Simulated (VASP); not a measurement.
## Input and output of a VASP PBE single-point calculation on GaSb (strained wurtzite)

INCAR

```
LCHARG = .FALSE.
GGA = PE
PREC = Accurate
IBRION = -1
ISIF = 2
NSW = 0
NELM = 120
ENCUT = 520
NBANDS = 26
SIGMA = 0.02
LASPH = .TRUE.
LREAL = .FALSE.
LWAVE = .FALSE.
EDIFF = 1E-7
ISMEAR = -1
```

KPOINTS

```
KPOINTS created by Atomic Simulation Environment
0
Gamma
12 12 4
0 0 0
```

KPOINTS_OPT

```
special points
8
Reciprocal
0.0000000000 0.0000000000 0.0000000000 1
0.5000000000 0.0000000000 0.0000000000 1
0.3333333333 0.3333333333 0.0000000000 1
0.0000000000 0.0000000000 0.5000000000 1
0.5000000000 0.0000000000 0.5000000000 1
0.3333333333 0.3333333333 0.5000000000 1
-0.0472010000 0.0236000000 0.0000000000 1
0.0000000000 0.0000000000 0.1406250000 1
```

POSCAR

```
Ga Sb
 1.0000000000000000
     4.3236387970057795    0.0000000000000000    0.0000000000000000
    -2.1618193985028897    3.7443810349949946    0.0000000000000000
     0.0000000000000000    0.0000000000000000    6.8351609554000001
 Ga  Sb
   2   2
Cartesian
  0.0000000000000001  2.4962540233299961 -0.0190861688843479
  2.1618193985028897  1.2481270116649981  3.3984943088156525
  0.0000000000000001  2.4962540233299961  2.5822715271593482
  2.1618193985028897  1.2481270116649981  5.9998520048593482
```

VASP ran with the recommended PBE PAW datasets (36 valence electrons in the cell).

Command

```
mpirun -np 1 vasp_std
```

From OUTCAR

```
k-points           NKPTS =     57   k-points in BZ     NKDIM =     57   number of bands    NBANDS=     26

   NELECT =      36.0000    total number of electrons

   dimension x,y,z NGX =    32 NGY =   32 NGZ =   54
   dimension x,y,z NGXF=    64 NGYF=   64 NGZF=  108

  energy-cutoff  :      520.00
  volume of cell :      110.66
      direct lattice vectors                 reciprocal lattice vectors
     4.323638797  0.000000000  0.000000000     0.231286665  0.133533419  0.000000000
    -2.161819399  3.744381035  0.000000000     0.000000000  0.267066837  0.000000000
     0.000000000  0.000000000  6.835160955     0.000000000  0.000000000  0.146302334

 k-points in reciprocal lattice and weights: KPOINTS created by Atomic Simulation Env
   0.00000000  0.00000000  0.00000000       0.002
   0.08333333  0.00000000  0.00000000       0.010
   0.16666667  0.00000000  0.00000000       0.010
   0.25000000  0.00000000  0.00000000       0.010
   0.33333333  0.00000000  0.00000000       0.010
   0.41666667  0.00000000  0.00000000       0.010
   0.50000000  0.00000000  0.00000000       0.005
   0.08333333  0.08333333  0.00000000       0.010
   ...

 E-fermi :   5.2648

 k-point     1 :       0.0000    0.0000    0.0000
  band No.  band energies     occupation
      1      -9.9233      2.00000
      2      -9.8843      2.00000
      3      -9.8830      2.00000
      4      -9.8830      2.00000
      5      -9.8745      2.00000
      6      -9.8745      2.00000
      7      -9.8334      2.00000
      8      -9.8334      2.00000
      9      -9.8266      2.00000
     10      -9.8266      2.00000
     11      -6.5057      2.00000
     12      -4.6340      2.00000
     13      -1.2472      2.00000
     14       3.7819      2.00000
     15       3.7819      2.00000
     16       5.0690      1.99989
     17       5.2483      1.39234
     18       5.2483      1.39231
     19       5.3367      0.05348
     20       5.6490      0.00000
     21       7.6757      0.00000
     22       7.6757      0.00000
     23       8.4974      0.00000
     24       9.6981      0.00000
     25       9.6981      0.00000
     26      10.8417      0.00000

 k-point     2 :       0.0833    0.0000    0.0000
  band No.  band energies     occupation
      1      -9.9242      2.00000
      2      -9.8859      2.00000
      3      -9.8827      2.00000
      4      -9.8821      2.00000
      5      -9.8734      2.00000
      6      -9.8734      2.00000
      7      -9.8338      2.00000
      8      -9.8336      2.00000
      9      -9.8271      2.00000
     10      -9.8264      2.00000
     11      -6.4414      2.00000
     12      -4.5782      2.00000
     13      -1.2321      2.00000
     14       3.0712      2.00000
     15       3.6405      2.00000
     16       4.2038      2.00000
     17       5.1397      1.99618
     18       5.1885      1.95698
     19       5.7259      0.00000
     20       6.4897      0.00000
     21       7.7015      0.00000
     22       7.8535      0.00000
     23       8.6260      0.00000
     24       9.6835      0.00000
     25       9.9650      0.00000
     26      11.1547      0.00000

 k-point     3 :       0.1667    0.0000    0.0000
  band No.  band energies     occupation
      1      -9.9267      2.00000
      2      -9.8919      2.00000
      3      -9.8806      2.00000
      4      -9.8796      2.00000
      5      -9.8705      2.00000
      6      -9.8704      2.00000
      7      -9.8349      2.00000
      8      -9.8337      2.00000
      9      -9.8284      2.00000
     10      -9.8260      2.00000
     11      -6.2514      2.00000
     12      -4.4181      2.00000
     13      -1.2167      2.00000
     14       2.0935      2.00000
     15       2.9672      2.00000
     16       3.3150      2.00000
     17       4.7785      2.00000
     18       4.8632      2.00000
     19       6.2583      0.00000
     20       7.1332      0.00000
     21       8.1121      0.00000
     22       8.2852      0.00000
     23       8.7910      0.00000
     24      10.1086      0.00000
     25      10.6674      0.00000
     26      10.7139      0.00000

 k-point     4 :       0.2500    0.0000    0.0000
  band No.  band energies     occupation
      1      -9.9300      2.00000
      2      -9.9000      2.00000
      3      -9.8778      2.00000
      4      -9.8764      2.00000
      5      -9.8665      2.00000
      6      -9.8665      2.00000
      7      -9.8365      2.00000
      8      -9.8336      2.00000
      9      -9.8302      2.00000
     10      -9.8254      2.00000
     11      -5.9461      2.00000
     12      -4.1820      2.00000
     13      -1.2937      2.00000
     14       1.3765      2.00000
     15       1.7965      2.00000
     16       2.9584      2.00000
     17       4.2130      2.00000
     18       4.5360      2.00000
     19       6.2278      0.00000
     20       7.3472      0.00000
     21       8.7107      0.00000
     22       8.8024      0.00000
     23       9.0095      0.00000
     24      10.4774      0.00000
     25      11.2170      0.00000
     26      11.6403      0.00000

 k-point     5 :       0.3333    0.0000    0.0000
  band No.  band energies     occupation
      1      -9.9329      2.00000
      2      -9.9082      2.00000
      3      -9.8753      2.00000
      4      -9.8736      2.00000
      5      -9.8626      2.00000
      6      -9.8624      2.00000
      7      -9.8382      2.00000
      8      -9.8330      2.00000
      9      -9.8318      2.00000
     10      -9.8248      2.00000
     11      -5.5507      2.00000
     12      -3.9475      2.00000
     13      -1.5185      2.00000
     14       0.7336      2.00000
     15       1.1175      2.00000
     16       2.6627      2.00000
     17       3.6136      2.00000
     18       4.2541      2.00000
     19       6.0568      0.00000
     20       7.2829      0.00000
     21       8.9279      0.00000
     22       8.9508      0.00000
     23       9.3938      0.00000
     24      11.2581      0.00000
     25      11.9415      0.00000
     26      12.1654      0.00000

 k-point     6 :       0.4167    0.0000    0.0000
  band No.  band energies     occupation
      1      -9.9347      2.00000
      2      -9.9144      2.00000
      3      -9.8735      2.00000
      4      -9.8717      2.00000
      5      -9.8599      2.00000
      6      -9.8594      2.00000
      7      -9.8396      2.00000
      8      -9.8328      2.00000
      9      -9.8322      2.00000
     10      -9.8244      2.00000
     11      -5.1330      2.00000
     12      -3.8661      2.00000
     13      -1.6790      2.00000
     14      -0.0935      2.00000
     15       1.1729      2.00000
     16       2.4721      2.00000
     17       3.1044      2.00000
     18       4.0694      2.00000
     19       5.9116      0.00000
     20       7.1796      0.00000
     21       8.9301      0.00000
     22       8.9816      0.00000
     23       9.7453      0.00000
     24      11.5022      0.00000
     25      12.2747      0.00000
     26      12.7125      0.00000

 k-point     7 :       0.5000    0.0000    0.0000
  band No.  band energies     occupation
      1      -9.9353      2.00000
      2      -9.9167      2.00000
      3      -9.8729      2.00000
      4      -9.8711      2.00000
      5      -9.8590      2.00000
      6      -9.8583      2.00000
      7      -9.8401      2.00000
      8      -9.8332      2.00000
      9      -9.8319      2.00000
     10      -9.8242      2.00000
     11      -4.9084      2.00000
     12      -3.9199      2.00000
     13      -1.6593      2.00000
     14      -0.4681      2.00000
     15       1.2607      2.00000
     16       2.4066      2.00000
     17       2.8814      2.00000
     18       4.0056      2.00000
     19       5.8568      0.00000
     20       7.1371      0.00000
     21       8.8960      0.00000
     22       8.9859      0.00000
     23      10.0252      0.00000
     24      11.1181      0.00000
     25      12.7401      0.00000
     26      12.8215      0.00000

 k-point     8 :       0.0833    0.0833    0.0000
  band No.  band energies     occupation
      1      -9.9259      2.00000
      2      -9.8900      2.00000
      3      -9.8812      2.00000
      4      -9.8803      2.00000
      5      -9.8715      2.00000
      6      -9.8714      2.00000
      7      -9.8344      2.00000
      8      -9.8339      2.00000
      9      -9.8279      2.00000
     10      -9.8262      2.00000
     11      -6.3142      2.00000
     12      -4.4702      2.00000
     13      -1.2163      2.00000
     14       2.3713      2.00000
     15       3.2341      2.00000
     16       3.4196      2.00000
     17       4.8832      2.00000
     18       4.9378      2.00000
     19       6.3304      0.00000
     20       6.9739      0.00000
     21       7.7805      0.00000
     22       8.2679      0.00000
     23       8.8534      0.00000
     24       9.6399      0.00000
     25      10.5987      0.00000
     26      10.9887      0.00000

 ...

  Total        2.1719527      2.1719527      4.9279673      0.0000000      0.0000000      0.0000000
  in kB       31.4472564     31.4472564     71.3510247      0.0000000      0.0000000      0.0000000
  external PRESSURE =      44.7485125 kB  Pullay stress =       0.0000000 kB

 POSITION                                       TOTAL-FORCE (eV/Angst)
 -----------------------------------------------------------------------------------
      0.00000      2.49625      6.81607        -0.000000     -0.000000     -0.025971
      2.16182      1.24813      3.39849         0.000000      0.000000     -0.025971
      0.00000      2.49625      2.58227         0.000000      0.000000      0.025971
      2.16182      1.24813      5.99985         0.000000      0.000000      0.025971
 -----------------------------------------------------------------------------------
    total drift:                               -0.000000     -0.000000      0.000854

  FREE ENERGIE OF THE ION-ELECTRON SYSTEM (eV)
  ---------------------------------------------------
  free  energy   TOTEN  =       -14.5367567931 eV

  energy  without entropy=      -14.5365230371  energy(sigma->0) =      -14.53663992
```

```yaml
gap_between_bands_v_and_c: "-0.16 eV (bands overlap: a metal)"
least_direct_gap: 0.00 eV
pressure: 4.5 GPa
largest_force: 0.03 eV/Å
```

Band v is the last that the valence electrons fill when counted band by band, and c is the next.

The run took about 2.4 min on one core of a shared host (Intel Xeon Platinum 8488C) and held 0.37 GiB at most.
